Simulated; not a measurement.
Method: DFT PBE, scalar-relativistic, plane waves, PAW. All cells share a 420 eV cutoff and Γ-centred k meshes spaced about 0.3 Å⁻¹ or finer (0.25 for metals, 2π included). No spin polarisation.

Temperature and zero-point effects are left out.

Two forms of SnBr₃ were relaxed alike.

A.

```cif
data_structure
_symmetry_space_group_name_H-M 'R-3:H'
_symmetry_Int_Tables_number 148
_cell_length_a 7.0872
_cell_length_b 7.0872
_cell_length_c 19.1562
_cell_angle_alpha 90.000
_cell_angle_beta 90.000
_cell_angle_gamma 120.000
_cell_volume 833.28
loop_
_atom_site_label
_atom_site_type_symbol
_atom_site_symmetry_multiplicity
_atom_site_Wyckoff_symbol
_atom_site_fract_x
_atom_site_fract_y
_atom_site_fract_z
_atom_site_occupancy
Sn1 Sn 3 b 0.33333 0.66667 0.16667 1
Sn2 Sn 3 a 0.00000 0.00000 0.00000 1
Br1 Br 18 f 0.34432 0.36275 0.08708 1
```

B.

```cif
data_structure
_symmetry_space_group_name_H-M 'P-31m'
_symmetry_Int_Tables_number 162
_cell_length_a 7.4460
_cell_length_b 7.4460
_cell_length_c 8.7583
_cell_angle_alpha 90.000
_cell_angle_beta 90.000
_cell_angle_gamma 120.000
_cell_volume 420.53
loop_
_atom_site_label
_atom_site_type_symbol
_atom_site_symmetry_multiplicity
_atom_site_Wyckoff_symbol
_atom_site_fract_x
_atom_site_fract_y
_atom_site_fract_z
_atom_site_occupancy
Sn1 Sn 2 e 0.00000 0.00000 0.16426 1
Br1 Br 6 k 0.68561 0.68561 0.26243 1
```

Question: Which would you expect to be lower, and how large is the difference?

Answer: B is lower, by 9 meV/atom. A has space group R-3 (No. 148), 34.7 Å³/atom and a gap of 0.98 eV on its mesh; B has space group P-31m (No. 162), 52.6 Å³/atom and a gap of 2.12 eV. Counting Br atoms around Sn (those within 1.25 times the shortest such distance or 1.15 times the sum of covalent radii, 1.27 where that leaves under three), A has Sn 6 and B has Sn 3. In A, around Sn on its first site lie 6 Br at 2.67 Å; Sn on its second site has 6 Br at 3.01 Å; around Br lie 1 Sn at 2.67 Å and 1 Sn at 3.01 Å. In B, Sn is surrounded by 3 Br at 2.49 Å and 1 Sn at 2.88 Å; Br is surrounded by 1 Sn at 2.49 Å. Both come from trial cells of a structure search, whose lowest cell (R3, 40.4 Å³/atom) lies 45 meV/atom below the lower of the two.

No dispersion correction is applied, so the spacing and binding between layers, chains or molecules are poorly described (P-31m), and this can change margins and order among such cells. Kohn–Sham gaps at this level usually fall short of measured ones. With atoms moved at random, A and B came back. Some structure types and database cells were kept out of the candidates from the start, so a known form may be missing.

Time and hardware: 3 of the runs behind this (PBE cell relaxation; inputs of 8 atoms) took 1.9 to 15 min of wall time each, on one thread of Intel Xeon at 2.5 GHz (Skylake/Cascade Lake). Launch command: `dft run input.yaml --threads 1 --pin off --max-ram 2560MiB --backend cpu --events-out ev --progress --plain --runs-dir out`. The hosts were shared, so the times are rough. The program was a development build.
